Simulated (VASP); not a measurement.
# Gap of CsPbBr3, level by level, part 2 of 5

Wanted: bands and gap of CsPbBr3 from one functional after another. LASPH is on for some levels and off for others; the table marks which. The start is a computed cell from the Materials Project.

VASP 6.6.1, plane waves and PAW; the level of theory is named at each step.

Still holding for the runs below: Spin-orbit coupling is off here; with elements this heavy it splits and shifts levels by tenths of an eV or more.

So far, least gap on mesh and path (eV): step 2 (bands, level LDA, k 3×3×3) 1.66.

### 3. Bands with PBEsol, k 3×3×3

This step: PBEsol; plane waves and PAW (Cs_sv, Pb_d, Br) (VASP 6.6.1).

PBEsol restores the gradient expansion of exchange and is tuned for the cells of solids.

Contents of INCAR:

```
SYSTEM = CsPbBr3
PREC = Accurate
ENCUT = 400
EDIFF = 1E-06
NELM = 100
ISMEAR = 0
SIGMA = 0.02
LREAL = .FALSE.
ALGO = Normal
GGA = PS
NBANDS = 68
LORBIT = 11
LWAVE = .FALSE.
LCHARG = .FALSE.
KPAR = 2
NCORE = 4
```

Contents of POSCAR:

```
CsPbBr3
1.0
   -4.0990709350      4.0990709350      6.0429128800
    4.0990709350     -4.0990709350      6.0429128800
    4.0990709350      4.0990709350     -6.0429128800
Cs Pb Br
2 2 6
Direct
    0.7500000000      0.2500000000      0.5000000000
    0.2500000000      0.7500000000      0.5000000000
    0.0000000000      0.0000000000      0.0000000000
    0.5000000000      0.5000000000      0.0000000000
    0.2500000000      0.2500000000      0.0000000000
    0.7500000000      0.7500000000      0.0000000000
    0.6845199200      0.1845199200      0.8690398400
    0.3154800800      0.8154800800      0.1309601600
    0.1845199200      0.3154800800      0.5000000000
    0.8154800800      0.6845199200      0.5000000000
```

Contents of KPOINTS:

```
Automatic mesh
0
Gamma
3 3 3
0 0 0
```

Contents of KPOINTS_OPT:

```
Line mode
12
Line-mode
Reciprocal
  0.00000000   0.00000000   0.00000000 GAMMA
  0.50000000  -0.50000000   0.00000000 X

  0.50000000  -0.50000000   0.00000000 X
  0.50000000  -0.50000000   0.23006376 Y

  0.50000000  -0.50000000   0.23006376 Y
  0.36503188  -0.36503188   0.36503188 S

  0.36503188  -0.36503188   0.36503188 S
  0.00000000   0.00000000   0.00000000 GAMMA

  0.00000000   0.00000000   0.00000000 GAMMA
  0.50000000   0.50000000  -0.50000000 Z

  0.50000000   0.50000000  -0.50000000 Z
  0.63496812   0.36503188  -0.36503188 S1

  0.63496812   0.36503188  -0.36503188 S1
  0.50000000   0.00000000   0.00000000 N

  0.50000000   0.00000000   0.00000000 N
  0.75000000  -0.25000000  -0.25000000 P

  0.75000000  -0.25000000  -0.25000000 P
  0.76993624   0.23006376  -0.50000000 Y1

  0.76993624   0.23006376  -0.50000000 Y1
  0.50000000   0.50000000  -0.50000000 Z

  0.50000000  -0.50000000   0.00000000 X
  0.75000000  -0.25000000  -0.25000000 P
```

PAW data sets: Cs_sv, Pb_d and Br (PBE family, release 64).

Launch:

```bash
$ mpirun -np 8 vasp_std
```

The program printed:

```text
[banner, memory and clock lines left out]
running    8 mpi-ranks, on    1 nodes
 distrk:  each k-point on    4 cores,    2 groups
 distr:  one band on    4 cores,    1 groups

 POSCAR found type information on POSCAR CsPbBr
 POSCAR found :  3 types and      10 ions
 [... a notice as in an earlier step ...]

 LDA part: xc-table for (Slater+PW92), standard interpolation
 POSCAR, INCAR and KPOINTS ok, starting setup
 FFT: planning ... GRIDC
 FFT: planning ... GRID_SOFT
 FFT: planning ... GRID
 WAVECAR not read
 entering main loop
       N       E                     dE             d eps       ncg     rms          rms(c)
DAV:   1     0.719860372004E+03    0.71986E+03   -0.31099E+04   816   0.924E+02
DAV:   2     0.631610257435E+02   -0.65670E+03   -0.61747E+03   952   0.254E+02
DAV:   3    -0.309423707412E+02   -0.94103E+02   -0.93143E+02  1072   0.118E+02
DAV:   4    -0.347688404942E+02   -0.38265E+01   -0.38147E+01   992   0.300E+01
DAV:   5    -0.349312321450E+02   -0.16239E+00   -0.16225E+00  1072   0.556E+00    0.568E+00
DAV:   6    -0.338092372536E+02    0.11220E+01   -0.13007E+00  1240   0.842E+00    0.322E+00
DAV:   7    -0.337181372464E+02    0.91100E-01   -0.87136E-01  1192   0.338E+00    0.131E+00
DAV:   8    -0.337331463479E+02   -0.15009E-01   -0.11209E-01  1056   0.169E+00    0.341E-01
DAV:   9    -0.337336812985E+02   -0.53495E-03   -0.14978E-02  1200   0.643E-01    0.120E-01
DAV:  10    -0.337342533749E+02   -0.57208E-03   -0.20468E-03   992   0.153E-01    0.671E-02
DAV:  11    -0.337347216755E+02   -0.46830E-03   -0.54582E-04  1016   0.105E-01    0.171E-02
DAV:  12    -0.337347351240E+02   -0.13448E-04   -0.27000E-05  1160   0.191E-02    0.125E-02
DAV:  13    -0.337347389170E+02   -0.37930E-05   -0.65855E-06   848   0.835E-03    0.283E-03
DAV:  14    -0.337347396467E+02   -0.72974E-06   -0.66593E-07   696   0.406E-03
   1 F= -.33734740E+02 E0= -.33734740E+02  d E =-.154931E-28
 Start KPOINTS_OPT (optional k-point list driver)
k-point batch [1-6\132]
       N       E                     dE             ncg
DAV:   1     0.189926795781E+03   -0.16705E+04      816
DAV:   2    -0.369147159742E+04   -0.38814E+04      932
DAV:   3    -0.425058019077E+04   -0.55911E+03     1032
DAV:   4    -0.427608114953E+04   -0.25501E+02      960
DAV:   5    -0.427718192376E+04   -0.11008E+01     1120
DAV:   6    -0.427723394688E+04   -0.52023E-01     1120
DAV:   7    -0.427723588816E+04   -0.19413E-02     1168
DAV:   8    -0.427723590000E+04   -0.11839E-04     1080
DAV:   9    -0.427723590014E+04   -0.13995E-06      688
[...]
k-point batch [127-132\132]
       N       E                     dE             ncg
DAV:   1     0.154538369008E+03   -0.82714E+04      816
DAV:   2    -0.372459081983E+04   -0.38791E+04      916
DAV:   3    -0.426675732940E+04   -0.54217E+03     1072
DAV:   4    -0.429120946907E+04   -0.24452E+02      992
DAV:   5    -0.429222473130E+04   -0.10153E+01     1108
DAV:   6    -0.429226827814E+04   -0.43547E-01     1176
DAV:   7    -0.429226916599E+04   -0.88784E-03     1136
DAV:   8    -0.429226918760E+04   -0.21611E-04     1144
DAV:   9    -0.429226918771E+04   -0.11708E-06      680
```

It took 3.2 min on 8 MPI ranks of Intel Xeon Platinum 8488C (Sapphire Rapids), shared host; peak memory 2.3 GiB; 25 min of CPU time.

OUTCAR, selected parts (step 3):

```text
 Found      6 irreducible k-points:

   NELECT =      88.0000    total number of electrons

 E-fermi :   0.7984

 k-point     1 :       0.0000    0.0000    0.0000
  band No.  band energies     occupation
    ...
     40      -0.8461      2.00000
     41      -0.7827      2.00000
     42      -0.6755      2.00000
     43      -0.6755      2.00000
     44       0.6454      2.00000
     45       2.3912      0.00000
     46       2.7353      0.00000
     47       2.7353      0.00000
     48       4.2462      0.00000
     49       5.2570      0.00000
    ...

 k-point     2 :       0.3333   -0.0000    0.0000
  band No.  band energies     occupation
    ...
     40      -0.8784      2.00000
     41      -0.7988      2.00000
     42      -0.7655      2.00000
     43      -0.5942      2.00000
     44      -0.2238      2.00000
     45       3.4410      0.00000
     46       3.5272      0.00000
     47       3.6969      0.00000
     48       4.7877      0.00000
     49       5.1716      0.00000
    ...

  Total       -1.7367031     -1.7367031     -2.2818758      0.0000000      0.0000000      0.0000000
  in kB       -6.8510790     -6.8510790     -9.0017178      0.0000000      0.0000000      0.0000000
  external PRESSURE =      -7.5679586 kB  Pullay stress =       0.0000000 kB

 POSITION                                       TOTAL-FORCE (eV/Angst)
 -----------------------------------------------------------------------------------
      0.00000      4.09907      3.02146        -0.000000      0.000000     -0.000000
      4.09907      0.00000      3.02146        -0.000000      0.000000     -0.000000
      0.00000      0.00000      0.00000        -0.000000      0.000000     -0.000000
      0.00000      0.00000      6.04291        -0.000000      0.000000     -0.000000
      0.00000      0.00000      3.02146        -0.000000      0.000000     -0.000000
      0.00000      0.00000      9.06437        -0.000000      0.000000     -0.000000
      1.51272      5.61179      0.00000         0.015984      0.015984     -0.000000
      2.58635     -1.51272      6.04291        -0.015984     -0.015984      0.000000
      2.58635      1.51272      0.00000        -0.015984      0.015984      0.000000
      1.51272      2.58635      6.04291         0.015984     -0.015984     -0.000000
 -----------------------------------------------------------------------------------
    total drift:                               -0.000000     -0.000000      0.000000

  FREE ENERGIE OF THE ION-ELECTRON SYSTEM (eV)
  ---------------------------------------------------
  free  energy   TOTEN  =       -33.7347396467 eV

  energy  without entropy=      -33.7347396467  energy(sigma->0) =      -33.73473965

 total charge
# of ion       s       p       d       tot
------------------------------------------
    1        1.849   4.698   0.018   6.566
    2        1.849   4.698   0.018   6.566
    3        1.491   0.449   9.844  11.783
    4        1.491   0.449   9.844  11.783
    5        1.602   3.226   0.006   4.834
    6        1.602   3.226   0.006   4.834
    7        1.603   3.232   0.007   4.842
    8        1.603   3.232   0.007   4.842
    9        1.603   3.232   0.007   4.842
   10        1.603   3.232   0.007   4.842
--------------------------------------------------
tot         16.295  29.675  19.763  65.733

[... 9 parts as in an earlier step ...]

[... 5 further parts left out ...]
```

The PAW data sets were made with PBE, which is usual practice but a small mismatch for other functionals.

This step gave:

* SCF cycles: 14
* free energy (TOTEN): -33.73 eV
* Fermi energy: 0.7984 eV
* pressure: -0.7568 GPa
* least gap on mesh and path: 1.746 eV
* least direct gap on mesh and path: 1.746 eV

Electronic bands along the path, in eV, zero at the valence-band top; v1 is the highest filled band, c1 the lowest empty one:

```
          point     v4     v3     v2     v1    c1    c2    c3    c4
              Γ  -1.43  -1.32  -1.32   0.00  1.75  2.09  2.09  3.60
0.55 of the way  -1.48  -1.31  -1.31  -0.49  2.00  2.25  3.65  3.85
              X  -1.53  -1.31  -1.22  -0.63  2.18  2.34  2.79  4.79
0.45 of the way  -1.56  -1.34  -1.19  -0.73  2.23  2.54  2.89  4.71
              Y  -1.51  -1.43  -1.05  -0.88  2.36  2.55  3.69  3.93
0.45 of the way  -1.49  -1.49  -0.99  -0.92  2.43  2.61  3.46  4.16
              S  -1.50  -1.48  -0.96  -0.93  2.46  2.89  3.00  4.61
0.55 of the way  -1.46  -1.36  -1.27  -0.54  1.96  2.80  2.97  4.07
              Γ  -1.43  -1.32  -1.32   0.00  1.75  2.09  2.09  3.60
0.45 of the way  -1.41  -1.41  -1.29  -0.40  2.23  2.23  3.17  3.90
              Z  -1.48  -1.48  -1.02  -0.54  2.42  2.42  2.61  4.72
0.45 of the way  -1.48  -1.46  -0.99  -0.65  2.52  2.56  2.58  4.78
             S1  -1.50  -1.48  -0.96  -0.93  2.46  2.89  3.00  4.61
0.55 of the way  -1.53  -1.47  -1.16  -1.05  2.87  3.32  3.44  4.07
              N  -1.48  -1.48  -1.17  -1.17  3.60  3.60  3.74  3.74
0.55 of the way  -1.44  -1.44  -1.17  -1.17  2.88  2.88  3.70  3.70
              P  -1.47  -1.47  -1.07  -1.07  2.57  2.57  3.72  3.72
0.55 of the way  -1.55  -1.37  -1.16  -0.94  2.58  2.66  2.96  4.61
             Y1  -1.51  -1.43  -1.05  -0.88  2.36  2.55  3.69  3.93
0.45 of the way  -1.48  -1.47  -0.96  -0.79  2.46  2.52  3.00  4.65
              Z  -1.48  -1.48  -1.02  -0.54  2.42  2.42  2.61  4.72
      jump to X  -1.53  -1.31  -1.22  -0.63  2.18  2.34  2.79  4.79
0.45 of the way  -1.53  -1.35  -1.20  -0.81  2.40  2.61  2.74  4.77
              P  -1.47  -1.47  -1.07  -1.07  2.57  2.57  3.72  3.72
```

Of the projections kept (Cs, Pb, Br), the largest for each band there; the rest of the weight can lie on other orbitals:

```
point       v4       v3       v2       v1       c1       c2       c3       c4
    Γ  Br 0.97  Br 1.00  Br 1.00  Br 0.68  Pb 0.83  Pb 0.75  Pb 0.75  Br 0.51
    X  Br 0.98  Br 0.99  Br 0.82  Br 0.73  Pb 0.77  Pb 0.75  Pb 0.72  Pb 0.52
    Y  Br 0.99  Br 0.99  Br 0.78  Br 0.79  Pb 0.75  Pb 0.73  Pb 0.61  Pb 0.59
    S  Br 0.97  Br 0.95  Br 0.77  Br 0.82  Pb 0.75  Pb 0.68  Pb 0.66  Pb 0.53
    Γ  Br 0.97  Br 1.00  Br 1.00  Br 0.68  Pb 0.83  Pb 0.75  Pb 0.75  Br 0.51
    Z  Br 0.98  Br 0.98  Br 0.83  Br 0.74  Pb 0.74  Pb 0.74  Pb 0.74  Cs 0.47
```

The gap is 1.75 eV, direct at Γ. Against LDA that is +0.09 eV; the cost is about the same.

### 4. Bands with r2SCAN, k 3×3×3

This step: r2SCAN; plane waves and PAW (Cs_sv, Pb_d, Br) (VASP 6.6.1).

r2SCAN adds the kinetic-energy density, costs more than a GGA and is run with LASPH.

Changes to INCAR since step 3:

```diff
@@ -9,3 +9,4 @@
 ALGO = Normal
-GGA = PS
+METAGGA = R2SCAN
+LASPH = .TRUE.
 NBANDS = 68
```

POSCAR is that of step 3.

KPOINTS is that of step 3.

KPOINTS_OPT is that of step 3.

Launch:

```bash
$ mpirun -np 8 vasp_std
```

The program printed:

```text
[banner, memory and clock lines left out]
running    8 mpi-ranks, on    1 nodes
[...]
[... a notice as in an earlier step ...]

 LDA part: xc-table for (None), standard interpolation
 POSCAR, INCAR and KPOINTS ok, starting setup
[...]
entering main loop
       N       E                     dE             d eps       ncg     rms          rms(c)
DAV:   1     0.496063390077E+03    0.49606E+03   -0.31656E+04   816   0.943E+02
DAV:   2    -0.177364292304E+03   -0.67343E+03   -0.63297E+03   944   0.261E+02
DAV:   3    -0.273511656302E+03   -0.96147E+02   -0.95135E+02  1080   0.120E+02
DAV:   4    -0.277395054718E+03   -0.38834E+01   -0.38707E+01   984   0.304E+01
[...]
DAV:  12    -0.257075378459E+03    0.21767E-05   -0.19036E-04   980   0.863E-02    0.164E-02
DAV:  13    -0.257075380587E+03   -0.21273E-05   -0.32218E-05  1012   0.281E-02    0.346E-03
DAV:  14    -0.257075380493E+03    0.94010E-07   -0.20003E-06   828   0.804E-03
   1 F= -.25707538E+03 E0= -.25707538E+03  d E =-.194490E-24
 Start KPOINTS_OPT (optional k-point list driver)
k-point batch [1-6\132]
       N       E                     dE             ncg
DAV:   1     0.113994286983E+03   -0.17465E+04      824
DAV:   2    -0.393900413928E+04   -0.40530E+04      932
DAV:   3    -0.450849379251E+04   -0.56949E+03     1008
DAV:   4    -0.453518006649E+04   -0.26686E+02      984
DAV:   5    -0.453629070398E+04   -0.11106E+01     1080
DAV:   6    -0.453634658745E+04   -0.55883E-01     1144
DAV:   7    -0.453634849912E+04   -0.19117E-02     1128
DAV:   8    -0.453634851294E+04   -0.13819E-04     1136
DAV:   9    -0.453634851310E+04   -0.15876E-06      712
[...]
k-point batch [127-132\132]
       N       E                     dE             ncg
DAV:   1     0.844597410373E+02   -0.83414E+04      816
DAV:   2    -0.397359969434E+04   -0.40581E+04      924
DAV:   3    -0.452406640825E+04   -0.55047E+03     1056
DAV:   4    -0.454909706002E+04   -0.25031E+02     1008
DAV:   5    -0.455011591396E+04   -0.10189E+01     1116
DAV:   6    -0.455015576919E+04   -0.39855E-01     1168
DAV:   7    -0.455015608836E+04   -0.31917E-03     1152
DAV:   8    -0.455015609620E+04   -0.78390E-05     1164
DAV:   9    -0.455015609628E+04   -0.80360E-07      688
```

Wall time 7.6 min (8 MPI ranks); peak memory 2.4 GiB.

Parts of OUTCAR (step 4):

```text
  Total       -0.0473663     -0.0473663     -0.1135747      0.0000000      0.0000000      0.0000000
  in kB       -0.1868540     -0.1868540     -0.4480380      0.0000000      0.0000000      0.0000000
  external PRESSURE =      -0.2739154 kB  Pullay stress =       0.0000000 kB

 POSITION                                       TOTAL-FORCE (eV/Angst)
 -----------------------------------------------------------------------------------
      0.00000      4.09907      3.02146        -0.000000      0.000000      0.000000
      4.09907      0.00000      3.02146         0.000000      0.000000      0.000000
      0.00000      0.00000      0.00000        -0.000000     -0.000000      0.000000
      0.00000      0.00000      6.04291         0.000000      0.000000      0.000000
      0.00000      0.00000      3.02146         0.000000     -0.000000      0.000000
      0.00000      0.00000      9.06437        -0.000000      0.000000      0.000000
      1.51272      5.61179      0.00000         0.015439      0.015439     -0.000000
      2.58635     -1.51272      6.04291        -0.015439     -0.015439      0.000000
      2.58635      1.51272      0.00000        -0.015439      0.015439      0.000000
      1.51272      2.58635      6.04291         0.015439     -0.015439      0.000000
 -----------------------------------------------------------------------------------
    total drift:                               -0.000000     -0.000000      0.000000

  FREE ENERGIE OF THE ION-ELECTRON SYSTEM (eV)
  ---------------------------------------------------
  free  energy   TOTEN  =      -257.0753804926 eV

  energy  without entropy=     -257.0753804926  energy(sigma->0) =     -257.07538049

[... 2 parts as in an earlier step ...]

[... 1 further part left out ...]
[key lines of the parts left out:]
E-fermi :   0.6309
```

Electronic bands along the path, in eV, zero at the valence-band top; v1 is the highest filled band, c1 the lowest empty one:

```
          point     v4     v3     v2     v1    c1    c2    c3    c4
              Γ  -1.53  -1.45  -1.45   0.00  2.23  2.57  2.57  4.20
0.55 of the way  -1.61  -1.45  -1.41  -0.50  2.48  2.73  4.12  4.34
              X  -1.65  -1.44  -1.29  -0.66  2.65  2.83  3.27  5.27
0.45 of the way  -1.68  -1.47  -1.26  -0.76  2.70  3.02  3.37  5.18
              Y  -1.64  -1.56  -1.11  -0.93  2.84  3.02  4.18  4.40
0.45 of the way  -1.62  -1.61  -1.03  -0.98  2.90  3.08  3.92  4.66
              S  -1.62  -1.60  -1.00  -1.00  2.93  3.36  3.47  5.11
0.55 of the way  -1.59  -1.49  -1.38  -0.55  2.44  3.28  3.43  4.66
              Γ  -1.53  -1.45  -1.45   0.00  2.23  2.57  2.57  4.20
0.45 of the way  -1.54  -1.54  -1.40  -0.41  2.71  2.71  3.63  4.47
              Z  -1.60  -1.60  -1.09  -0.57  2.89  2.89  3.08  5.26
0.45 of the way  -1.61  -1.59  -1.06  -0.68  2.99  3.02  3.05  5.32
             S1  -1.62  -1.60  -1.00  -1.00  2.93  3.36  3.47  5.11
0.55 of the way  -1.66  -1.60  -1.23  -1.12  3.34  3.79  3.91  4.57
              N  -1.61  -1.61  -1.25  -1.25  4.08  4.08  4.22  4.22
0.55 of the way  -1.57  -1.57  -1.22  -1.22  3.36  3.36  4.17  4.17
              P  -1.60  -1.60  -1.12  -1.12  3.05  3.05  4.19  4.19
0.55 of the way  -1.67  -1.50  -1.22  -0.98  3.05  3.12  3.44  5.09
             Y1  -1.64  -1.56  -1.11  -0.93  2.84  3.02  4.18  4.40
0.45 of the way  -1.61  -1.59  -1.03  -0.83  2.93  2.99  3.46  5.15
              Z  -1.60  -1.60  -1.09  -0.57  2.89  2.89  3.08  5.26
      jump to X  -1.65  -1.44  -1.29  -0.66  2.65  2.83  3.27  5.27
0.45 of the way  -1.66  -1.48  -1.26  -0.83  2.88  3.07  3.22  5.26
              P  -1.60  -1.60  -1.12  -1.12  3.05  3.05  4.19  4.19
```

Of the projections kept (Cs, Pb, Br), the largest for each band there; the rest of the weight can lie on other orbitals:

```
point       v4       v3       v2       v1       c1       c2       c3       c4
    Γ  Br 0.96  Br 1.00  Br 1.00  Br 0.67  Pb 0.83  Pb 0.77  Pb 0.77  Br 0.52
    X  Br 0.98  Br 0.99  Br 0.81  Br 0.72  Pb 0.78  Pb 0.76  Pb 0.74  Pb 0.54
    Y  Br 0.99  Br 0.99  Br 0.77  Br 0.77  Pb 0.77  Pb 0.75  Pb 0.64  Pb 0.62
    S  Br 0.97  Br 0.95  Br 0.76  Br 0.80  Pb 0.77  Pb 0.71  Pb 0.69  Pb 0.57
    Γ  Br 0.96  Br 1.00  Br 1.00  Br 0.67  Pb 0.83  Pb 0.77  Pb 0.77  Br 0.52
    Z  Br 0.98  Br 0.95  Br 0.82  Br 0.73  Pb 0.76  Pb 0.76  Pb 0.76  Cs 0.49
```

The gap is 2.23 eV, direct at Γ. Against LDA that is +0.57 eV; this run took 2.3 times the core time.

[end of part 2 of 5]

[Lines on the potential files, build, host, timing and source positions are cut from VASP's logs without a mark.]

[Logs are printed without paths, hosts, clocks, repeated set-up lines and the standing remarks that a program may print on its own settings, such as how far it seeks lower states.]

[Hosts, paths, dates, database ids (printed as entryN), source tags and the programs' standing remarks are cut or masked in the printed files.]

[A measured line is paired with the nearest computed mode of its activity, which favours agreement.]

[In band tables of VASP the shares of atoms and orbitals are scaled to a sum of 1 inside the atoms' spheres.]
